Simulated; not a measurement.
An input:

```yaml
crystal:
  lattice:
    - [-1.8876770105, 1.8876770105, 1.8876770105]
    - [1.8876770105, -1.8876770105, 1.8876770105]
    - [1.8876770105, 1.8876770105, -1.8876770105]
  atoms:
    - { symbol: Sn, position: [0.0, 0.0, 0.0] }
hamiltonian:
  xc: blyp
  pseudopotentials:
    kind: paw
    paw:
      Sn: "pseudopotentials/Sn.paw"
basis:
  ecutwfc: 420
  fft_grid_basis: typed
kpoints:
  mp_grid: { grid: [13, 13, 13], shift: [0, 0, 0] }
magnetization:
  spin_polarized: false
scf:
  occupations: { method: fermi_dirac, width: 0.1 }
  lower_state_search: "off"
output:
  stress: true
```

Terminal output

```
Engine: dft, x86_64-unknown-linux-gnu
Pseudopotentials: kind: paw
Pseudopotential: Sn, paw, valence charge 14, recommended cutoff 420 eV (normal) 
Functional definition: BLYP
  parameter beta = 0.0042
  parameter a = 0.04918
  parameter b = 0.132
  parameter c = 0.2533
  parameter d = 0.349
  exchange = b88_x(beta = beta)
  correlation = lyp_c(a = a, b = b, c = c, d = d)
Crystal: 1 atoms, lattice volume = 26.906 Å³
Basis set: ecut = 420 eV, 531 PW (Γ), exchange–correlation on 48×48×48 points (8 copies of the dense FFT grid, shifted against one another)
Bands: 11, of which v1, the nominal top of the filled ones, is band 7 counted from 1 (6 counted from 0)
Symmetry: 48 space group operations
Space group: Im-3m (ITA 229), of the structure as read, at distance tolerance 3.0e-5 Å
k-points: 84 of 2197
Non-local potential: Sn, projectors of the file, l = 0: 2, l = 1: 2, l = 2: 2, l = 3: 2
PAW form: soft (Blöchl's): semilocal exchange-correlation on the pseudo side does not see the compensation charge
PAW frozen core: Sn, regenerated for the run's functional, and the local potential with it (the file was generated under x = pbe(κ = 0.804, μ = 0.2195149727645171), c = pbe(β = 0.06672455060314922))
PAW one-centre angular grid: Sn, 590 points (default); XC on 64 Gauss nodes
Initial density: superposition of atomic densities (neutral atoms: chi_scale 0, normalization atom), corrected by the library's trained network
Initial wavefunctions: pseudopotential atomic-orbital guess
Functional: x = b88, c = lyp
SCF iter   1: F=—  HF=-6040.325663 eV  |F-HF|=—  |Δ(HF+E_count)|=         —  Δρ=7.29e-3  dr2=1.00e-2  ethr=1.77e-3  ⟨swp⟩=5.0  Hψ=5421  notcnv=0
SCF iter   2: F=—  HF=-6040.324433 eV  |F-HF|=—  |Δ(HF+E_count)|=   1.23e-3  Δρ=4.53e-3  dr2=4.33e-3  ethr=7.15e-5  ⟨swp⟩=1.3  Hψ=1626  notcnv=0
SCF iter   3: F=—  HF=-6040.324222 eV  |F-HF|=—  |Δ(HF+E_count)|=   2.11e-4  Δρ=8.35e-4  dr2=2.42e-4  ethr=3.09e-5  ⟨swp⟩=1.4  Hψ=997  notcnv=0
SCF iter   4: F=—  HF=-6040.324226 eV  |F-HF|=—  |Δ(HF+E_count)|=   3.44e-6  Δρ=3.21e-4  dr2=1.71e-5  ethr=1.73e-6  ⟨swp⟩=2.0  Hψ=1508  notcnv=0
SCF iter   5: F=—  HF=-6040.324199 eV  |F-HF|=—  |Δ(HF+E_count)|=   2.67e-5  Δρ=6.29e-5  dr2=1.00e-6  ethr=1.22e-7  ⟨swp⟩=2.0  Hψ=1502  notcnv=0
SCF iter   6: F=-6040.324199 eV  HF=-6040.324199 eV  |F-HF|=1.44e-8  |Δ(HF+E_count)|=   5.43e-7  Δρ=1.79e-5  dr2=8.55e-8  ethr=7.14e-10  ⟨swp⟩=3.2  Hψ=3606  notcnv=0
SCF 1 converged in 6 iterations: F = -6040.324199 eV  dr2 = 8.55e-8
SCF converged after 6 iterations
Free energy (F): -6040.324199 eV
Harris-Foulkes:  -6040.324199 eV  (|F-HF|=1.44e-8)
Internal energy: -6040.302786 eV  (E = F + TS)
E sigma→0 (E₀):  -6040.313492 eV
Entropy (-TS):   -0.021412 eV (-21.412 meV/atom)
Fermi energy:    11.432159 eV
--- Per-component energies (eV) ---
  E_band       = -72.987988
  E_kinetic    = 187.531901
  E_local      = -817.732621  (includes V_loc(G=0)·N_el)
  E_nonlocal   = -33.294365
  E_hartree    = 517.202416
  E_xc         = -380.789809
  E_vxc        = -95.040943  (∫ρ·V_xc dr)
  E_paw        = -4152.808405  (= ΣΔE_a)
  E_vpaw       = -348.847604  (= ΣTr[D̂ρ^β])
  E_aug_tail   = -0.000001  (compensation charges beyond the density's cutoff)
  E_ewald      = -1360.285625
  E_core_change = -0.126277  (= ΣΔE_core)
  E_smearing   = -0.021412  (= −TS)
  E_closure    = 0.000000  (closes the sum)
  Σ components = -6040.324199   (vs F -6040.324199, Δ=0.00e0)
--- Stress (GPa, compression-positive) ---
        6.185098       0.000000       0.000000
        0.000000       6.185098      -0.000000
       -0.000000       0.000000       6.185098
  P = ⅓ Tr σ = 6.1851 GPa (61.851 kbar)
```

Launched by

```sh
dft run input.yaml --threads 2 --pin off --max-ram 5120MiB --backend cpu --events-out ev --progress --plain --runs-dir out
```

On 2 threads of Intel(R) Xeon(R) 6975P-C (Granite Rapids) (shared host) this took about 0.57 s of wall time and 0.9 s of CPU time.
